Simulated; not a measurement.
**H4OF2: ¹⁷O NMR of the central transition**

Cell: a COD entry, its atoms then relaxed with PBE in this cell.

Space group P2_1/c (No. 14); a = 3.4710, b = 6.0090, c = 11.3700 Å, β = 96.80°.

| site | Wyckoff | site symmetry | x | y | z |
| --- | --- | --- | --- | --- | --- |
| H1 | 4e | 1 | 0.0789 | 0.3511 | 0.3851 |
| H5 | 4e | 1 | 0.2669 | 0.3059 | 0.0555 |
| H9 | 4e | 1 | 0.3323 | 0.3970 | 0.1972 |
| H13 | 4e | 1 | 0.5969 | 0.1845 | 0.1543 |
| O | 4e | 1 | 0.4618 | 0.3324 | 0.1278 |
| F21 | 4e | 1 | 0.1951 | 0.4868 | 0.3038 |
| F25 | 4e | 1 | 0.9774 | 0.2508 | 0.4474 |

One atom of each set is listed.

All values are calculated (DFT, r2SCAN, plane waves and PAW, scalar-relativistic, 500 eV cutoff, Γ-centred 6×4×2 k-points, Fermi–Dirac smearing 0.02 eV), not measured.

¹⁷O has I = 5/2 and Q = -25.58 mb (Pyykkö 2018); at 11.7 T its Larmor frequency is ν₀ = 67.6 MHz. Only the quadrupole interaction is simulated: positions count from each site's isotropic chemical shift, and J coupling is left out, as are shift anisotropy and dipolar coupling, which fast spinning averages.

Simulated pattern of one O site (fast magic-angle spinning, Gaussian broadening 0.6 kHz):

(offset (kHz), height): (-15.43, 0), (-15.05, 1), (-14.68, 4), (-14.31, 6), (-13.93, 6), (-13.56, 6), (-13.18, 7), (-12.81, 7), (-12.44, 7), (-12.06, 7), (-11.69, 7), (-11.32, 7), (-10.94, 8), (-10.57, 8), (-10.19, 9), (-9.82, 21), (-9.45, 52), (-9.07, 80), (-8.70, 83), (-8.33, 66), (-7.95, 56), (-7.58, 51), (-7.20, 48), (-6.83, 47), (-6.46, 46), (-6.08, 45), (-5.71, 46), (-5.34, 46), (-4.96, 48), (-4.59, 50), (-4.22, 52), (-3.84, 57), (-3.47, 64), (-3.09, 78), (-2.72, 100), (-2.35, 100), (-1.97, 70), (-1.60, 27), (-1.23, 3), (-0.85, 0)

Problem. Which |C_Q| and η does the pattern imply?

Solution. The pattern spans 13.1 kHz before broadening and its centre of gravity is at -5.91 kHz, which fixes P_Q; the places of the horns and steps fix η. That gives P_Q = 8.16 MHz, |C_Q| = 8.15 MHz and η = 0.10. The sign of C_Q can't be read from the pattern.

At O V_zz stands upright on the plane through its three neighbours (within 2°).

The largest force is 0.4 eV/Å, so the atoms aren't at the calculated equilibrium and relaxing them would move these values. The entry's hydrogen positions were far off; the other atoms hardly move on relaxation.

The run behind this (28 atoms in its input) needed 63 s of wall time on one thread of Arm Neoverse V2. The command was `dft run input.yaml --threads 1 --pin off --max-ram 3072MiB --backend cpu --events-out ev --progress --plain --runs-dir out`. The host was shared, and the program was a development build.
